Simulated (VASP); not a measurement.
## AlAs (zincblende): one r²SCAN single-point calculation in two programs

```
CELL_PARAMETERS angstrom
0.00000 2.83892 2.83892
2.83892 0.00000 2.83892
2.83892 2.83892 0.00000
ATOMIC_POSITIONS crystal
Al 0.00000 0.00000 0.00000
As 0.25000 0.25000 0.25000
```

Each program uses its own PAW datasets. VASP's cell holds 8 valence electrons and the unnamed code's 18. The unnamed code's stress includes a Pulay correction; VASP's doesn't.

Cutoffs: 520 eV in VASP, 500 eV in the unnamed code. k meshes: 8×8×8 and 8×8×8.

```
                              VASP  unnamed
gap between bands v and c  1.81 eV  1.81 eV
         least direct gap  2.63 eV  2.63 eV
                 pressure  0.0 GPa  0.0 GPa
```

Band v is the last that the valence electrons fill when counted band by band, and c is the next. Levels in eV from the top of v, the unnamed code:

| point | v−1 | v | c | c+1 |
| --- | --- | --- | --- | --- |
| Γ | 0.00 | 0.00 | 2.63 | 4.71 |
| X | -2.22 | -2.22 | 1.81 | 2.69 |
| W | -3.23 | -2.85 | 4.72 | 6.14 |
| K | -3.46 | -1.84 | 2.64 | 5.43 |
| L | -0.84 | -0.84 | 2.62 | 5.11 |

VASP:

```csv
point,v−1,v,c,c+1
Γ,0.00,0.00,2.63,4.69
X,-2.22,-2.22,1.81,2.68
W,-3.23,-2.85,4.71,6.13
K,-3.46,-1.84,2.63,5.42
L,-0.84,-0.84,2.61,5.10
```
